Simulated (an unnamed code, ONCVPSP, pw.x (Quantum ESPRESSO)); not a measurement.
**From atom to crystal: ONCV potential for Zr**

ONCVPSP 4.0.1.1 (patched build) input, shortened (lines: element, Z, core and valence counts, functional; n l f; lmax; l rc ep ncon nbas qcut; lloc lpopt rc5 dvloc0; l nproj debl; icmod fcfact rcfact), PBEsol, scalar-relativistic:

```
  Zr 40.00    6    5  -116133      upf
    1    0    2.00
    2    0    2.00
    2    1    6.00
    3    0    2.00
    3    1    6.00
    3    2   10.00
    4    0    2.00
    4    1    6.00
    4    2    2.00
    5    0    1.75
    5    1    0.25
    2
    0    2.35    0.00    4    7    6.50
    1    2.00    0.00    5    9    5.60
    2    2.90    0.00    5    9    6.50
    4    5    1.90    1.00
    0    2    2.40
    1    3    0.80
    2    1    2.50
    0    0.00    0.00
```

Crystal test: fcc Zr in pw.x 7.5, no spin, 13³ k-points, Fermi–Dirac smearing 0.01 Ry, cutoffs 35/140 Ry. The reference is all-electron LAPW (unnamed code) with the same functional, mesh and smearing; V0 and B0 come from Birch–Murnaghan fits to the pressures at five volumes. Errors are pseudo minus all-electron; Δ is the rms difference of the E(V) curves that follow from these fits, minima aligned, over ±6 % about the mean V0. Mesh and smearing are coarse, so the numbers serve the comparison and aren't converged zero-temperature values; the lattice is a test structure that the element need not adopt.

| V (Å³/atom) | P all-electron (GPa) | P pseudo (GPa) |
| --- | --- | --- |
| 21.157 | 5.57 | 6.27 |
| 21.714 | 2.78 | 3.42 |
| 22.271 | 0.28 | 0.85 |
| 22.828 | -1.98 | -1.45 |
| 23.385 | -4.02 | -3.53 |

All-electron: a0 = 4.471 Å (V0 = 22.34 Å³/atom), B0 = 94.3 GPa.

Pseudopotential: mean pressure error (GPa): +0.59; a0 (Å): 4.479; a0 error (%): +0.20; B0 error (%): +0.3; Δ (meV/atom): 2.8.

Q: At the middle volume, how do free energy and pressure move when the wave cutoff is lowered (ecutrho kept at four times it)?

A:

```
cutoff (Ry)  shift of F (meV/atom)  shift of P (GPa)
         16                +1995.4            -60.46
         21                 +241.9            -10.16
         28                  +13.2             -0.67
```

The run at the middle volume (84 k-points, 7 iterations) took about 8.5 s on one core of a shared host (Intel(R) Xeon(R) Platinum 8259CL CPU @ 2.50GHz, 96 threads, 755 GiB, load 35).
